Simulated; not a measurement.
**Charge transition levels of an added O started as a split pair with an O atom in rocksalt CaO**

Supercell of 65 atoms (a = 9.535 Å, b = 9.535 Å, c = 9.535 Å, α = 90.00°, β = 90.00°, γ = 90.00°), the single k point (¼, ¼, ¼) without its symmetry partners, the program with PAW and plane waves, without spin–orbit coupling. Each charge state was relaxed with PBEsol; other functionals are single points on PBEsol atoms; where several starts ran, each row takes the lowest. The valence top and gap of the host come from its small cell on a dense mesh, with the band extrema sought between the mesh points, lined up by the mean potential. Energies hold the monopole and alignment terms (assumed dielectric constant 11.9) and put the Fermi level at the host's valence top.

PBEsol (host gap 3.54 eV):

| charge | energy less that of q = +1 (eV) | moment (μB) | nearest atoms to the placed atom or the middle of the vacant sites (Å) |
| --- | --- | --- | --- |
| +1* | 0.000 | 1.0 | O 1.38, Ca 2.21, Ca 2.22, Ca 2.23, O 2.87, O 2.87 |
| 0 | 0.019 | 0 (no spin) | O 1.43, Ca 2.14, Ca 2.14, Ca 2.42, Ca 2.44, O 2.73 |
| −1 | 2.758 | 1.0 | O 2.04, Ca 2.21, Ca 2.21, Ca 2.21, Ca 2.73, Ca 2.73 |
| −2 | 4.769 | 0 (no spin) | Ca 2.18, Ca 2.18, Ca 2.18, O 2.49, Ca 2.65, Ca 2.65 |

Problem. Where do the PBEsol transition levels lie? A level (q/q′) is [E(q′) − E(q)]/(q − q′).

Solution. Among the charges computed, from the valence top: (+1/0) at 0.02 eV (with a starred state); (0/−2) at 2.38 eV. The state −1 is never the lowest among those computed.

HSE06 (host gap 5.31 eV):

| charge | energy less that of q = 0 (eV) | moment (μB) | nearest atoms to the placed atom or the middle of the vacant sites (Å) |
| --- | --- | --- | --- |
| 0 | 0.000 | 0 (no spin) | O 1.43, Ca 2.14, Ca 2.14, Ca 2.42, Ca 2.44, O 2.73 |
| −1 | 3.979 | 1.0 | O 2.04, Ca 2.21, Ca 2.21, Ca 2.21, Ca 2.73, Ca 2.73 |
| −2 | 7.134 | 0 (no spin) | Ca 2.18, Ca 2.18, Ca 2.18, O 2.49, Ca 2.65, Ca 2.65 |

Problem. Where do the HSE06 transition levels lie? A level (q/q′) is [E(q′) − E(q)]/(q − q′).

Solution. Among the charges computed, from the valence top: (0/−2) at 3.57 eV. The state −1 is never the lowest among those computed.

Problem. By HSE06 the formation energies against the elements at the valence top are 1.66 eV (q = 0), 5.64 eV (q = −1), 8.80 eV (q = −2). Which of these states is stable with the Fermi level 3.98 eV above the valence top?

Solution. E(q) + q·E_F gives 1.66 eV (q = 0), 1.66 eV (q = −1), 0.84 eV (q = −2), so q = −2 (charges beyond the list could lie lower).

* the charge sits partly or wholly in a band of the host, so this cell can't place a level with this state, and a match or miss with it says little.

A level within a few tenths of an eV of an edge may be shallow, or near the edge only because that functional's gap is too small. A cell of this size at one k point can't place a shallow carrier.

Semilocal functionals tend to spread a hole or an electron that a hybrid traps, and a hybrid on PBEsol atoms lacks the distortion that traps it.

Each state relaxed from few starts and may have missed a lower structure; the structure can change with the charge, also beyond the atoms listed.

By PBEsol the host's top filled band at this k point lies 0.22 eV below the valence top and its lowest empty band 0.53 eV above the conduction edge. A charge in those bands shifts the levels by as much, and the point-charge term doesn't apply to it.

The added oxygen is an electron trap that takes up two electrons together. In the neutral state it binds a lattice oxygen at 1.43 Å, as in a peroxide ion, whose π* shell is full. Further electrons must therefore enter the O–O σ* orbital. One stretches the pair to 2.04 Å, leaving a weak three-electron bond; the second removes the bond and leaves two closed-shell oxide ions 2.49 Å apart. The energy gained as the pair opens and the surrounding Ca ions respond probably outweighs the repulsion between the added electrons, so the singly negative state is unstable towards disproportionation into the neutral and doubly negative ones.

Both functionals give this negative-U order and put the (0/−2) level about two thirds of the way up their own gap, so the defect is a deep acceptor and no source of free holes. The peroxide is the preferred form, among the charges compared, from the valence top or very close to it up to that level. How fast electrons are captured is a separate matter, since the barrier to opening the O–O bond isn't computed.

Wall times: PBEsol single point (5 runs), 0.4 to 25 s each on 7 to 8 threads, plus one NVIDIA GB300 GPU for one of the runs; PBEsol relaxation (4 runs, 65 atoms), 4.2 to 12 s each on one NVIDIA GB200 or GB300 GPU, with 8 threads; HSE06 single point (8 runs), 3.9 s to 5.7 min each on 7 to 8 threads, plus one NVIDIA GB200 or GB300 GPU for 4 of the runs. They ran on 7 to 8 threads of Arm Neoverse V2 (where recorded), plus one NVIDIA GB200 or GB300 GPU for 9 of the runs. Each time covers all that its run computed. Some machines were shared, and the program was a development build.
